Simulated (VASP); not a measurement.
# GeSe2: density of states with PBE

The system is GeSe2.

```
Ge Se
1.0
     1.81392    1.04726    7.22279
    -1.81392    1.04726    7.22279
     0.00000   -2.09453    7.22279
Ge Se
1 2
Direct
  0.00000 0.00000 0.00000
  0.26317 0.26317 0.26317
  0.73683 0.73683 0.73683
```

The cell was built by a generator and needn't be a form met in nature.

```json
{
 "Program": "VASP 6.6.1",
 "Task": "density of states",
 "Functional": "PBE",
 "Potentials or basis": "VASP PAW PBE potentials, release 64 (Ge_d, Se)",
 "Cutoff": "520 eV",
 "k mesh": "11 × 11 × 11",
 "Occupations": "gaussian, width 0.1 eV",
 "Spin": "no spin polarisation",
 "k mesh for the DOS": "17 × 17 × 17",
 "Occupations for the DOS": "tetrahedron",
 "Further INCAR settings": "ALGO = Fast; EDIFF = 1e-06"
}
```

```json
{"Valence electrons inside the program's atomic spheres": "Ge 12.18; Se 3.80"}
```

Levels at points of the mesh, in eV from the Fermi level:
| k point | band 10 | band 11 | band 12 | band 13 | band 14 | band 15 | band 16 | band 17 |
| --- | --- | --- | --- | --- | --- | --- | --- | --- |
| (0.00, 0.00, 0.00) | -0.54 | -0.54 | -0.11 | -0.11 | 0.85 | 3.24 | 4.10 | 4.10 |

States per cell in windows of 0.5 eV (zero at the Fermi level; states under -8 eV left out):
```tsv
from (eV)	total	Se2_p	Se3_p	Ge1_p	Ge1_s	Se2_s	Se3_s
-8.0	0.41	0.02	0.02	0.00	0.18	0.03	0.03
-7.5	0.35	0.02	0.02	0.00	0.15	0.03	0.03
-7.0	0.48	0.03	0.03	0.00	0.17	0.05	0.05
-6.5	0.05	0.00	0.00	0.00	0.02	0.01	0.01
-6.0	0.00	0.00	0.00	0.00	0.00	0.00	0.00
-5.5	0.13	0.02	0.02	0.02	0.00	0.00	0.00
-5.0	0.87	0.14	0.14	0.13	0.00	0.01	0.01
-4.5	0.55	0.09	0.09	0.08	0.00	0.01	0.01
-4.0	0.67	0.11	0.11	0.10	0.00	0.01	0.01
-3.5	0.87	0.15	0.15	0.13	0.00	0.01	0.01
-3.0	1.34	0.25	0.25	0.19	0.01	0.01	0.01
-2.5	0.63	0.12	0.12	0.09	0.00	0.00	0.00
-2.0	0.80	0.17	0.17	0.08	0.00	0.00	0.00
-1.5	1.64	0.41	0.41	0.06	0.01	0.00	0.00
-1.0	1.65	0.45	0.45	0.03	0.00	0.00	0.00
-0.5	0.89	0.26	0.26	0.01	0.00	0.00	0.00
0.0	0.27	0.05	0.05	0.00	0.05	0.00	0.00
0.5	0.38	0.07	0.07	0.01	0.07	0.00	0.00
1.0	0.81	0.16	0.16	0.01	0.15	0.00	0.00
1.5	0.53	0.11	0.11	0.01	0.11	0.00	0.00
2.0	0.00	0.00	0.00	0.00	0.00	0.00	0.00
2.5	0.00	0.00	0.00	0.00	0.00	0.00	0.00
3.0	0.02	0.00	0.00	0.01	0.00	0.00	0.00
3.5	0.34	0.02	0.02	0.09	0.00	0.01	0.01
4.0	1.40	0.09	0.09	0.38	0.01	0.03	0.03
4.5	1.28	0.10	0.10	0.35	0.00	0.02	0.02
5.0	1.91	0.17	0.17	0.49	0.00	0.02	0.02
5.5	0.87	0.08	0.08	0.21	0.00	0.01	0.01
6.0	0.20	0.02	0.02	0.06	0.00	0.00	0.00
6.5	0.01	0.00	0.00	0.00	0.00	0.00	0.00
7.0	0.00	0.00	0.00	0.00	0.00	0.00	0.00
7.5	0.00	0.00	0.00	0.00	0.00	0.00	0.00
```

It took 5.5 min on 4 MPI ranks on Intel(R) Xeon(R) 6975P-C (Granite Rapids), on a shared host, peak memory 0.93 GiB a rank.
